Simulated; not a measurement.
# An added Pb started as a split pair with a S atom in rocksalt PbS, 65 atoms, charge 0

All numbers come from an electronic-structure code (PAW, plane waves, no spin–orbit coupling) at the single k point (¼, ¼, ¼) without its symmetry partners. The atoms were relaxed with PBEsol in a fixed cell; other functionals are single points on those atoms unless said otherwise. The valence top and gap of the host come from its small cell on a dense mesh, with the band extrema sought between the mesh points, lined up by the mean potential, PBEsol gap 0.19 eV, HSE06 gap 0.71 eV, r²SCAN gap 0.55 eV.

Cell: a = 11.800 Å, b = 11.800 Å, c = 11.800 Å, α = 90.00°, β = 90.00°, γ = 90.00°.

Nearest atoms after relaxation, from the placed atom (for vacancies from the middle of the vacant sites): S at 2.74 Å, S at 2.74 Å, S at 2.74 Å, Pb at 2.90 Å, Pb at 3.22 Å, Pb at 3.22 Å, Pb at 3.22 Å.

Chemical potentials μ are those of reference phases of the elements at zero temperature by the same functional (the usual solids, diamond for C, grey Sn, and the molecules H2, N2, O2, F2, Cl2, Br2 and S8).

```
functional  E(defect) − E(host) − Σ nμ + q·E_VBM (eV)  monopole (eV)  alignment (eV)  formation energy at E_F = VBM (eV)  moment (μB)            wall time, shared host
    PBEsol                                       3.16           0.00            0.00                                3.16  0 (no spin)  36 s on NVIDIA H100 (relaxation)
```

(1) Estimate the formation energy and moment that HSE06 gives on these atoms.

HSE06 one-electron levels near the gap (the ten most localised at most), from the host's valence top:

| level (eV) | spin | filling | atoms sharing it | element of the atom with most weight |
| --- | --- | --- | --- | --- |
| -0.14 | both | 2.00 | 25.9 | spread |
| 0.43 | both | 2.00 | 10.8 | Pb |

r²SCAN one-electron levels near the gap (the ten most localised at most), from the host's valence top:

| level (eV) | spin | filling | atoms sharing it | element of the atom with most weight |
| --- | --- | --- | --- | --- |
| -0.08 | both | 2.00 | 26.5 | spread |
| 0.44 | both | 2.00 | 11.2 | Pb |

The charge may sit partly in a band of the host, at the cell's one k point and not at the band edge; then the formation energy is too high and the charge correction doesn't apply as it stands.

All elements are taken at their own reference at once; growth conditions shift these energies, within the limits that competing phases set.

One k point and a cell of this size can leave errors of several tenths of an eV in such numbers.

## Answers

(1) 3.73 eV at E_F = VBM, moment 0 (no spin). r²SCAN gives 3.67 eV.
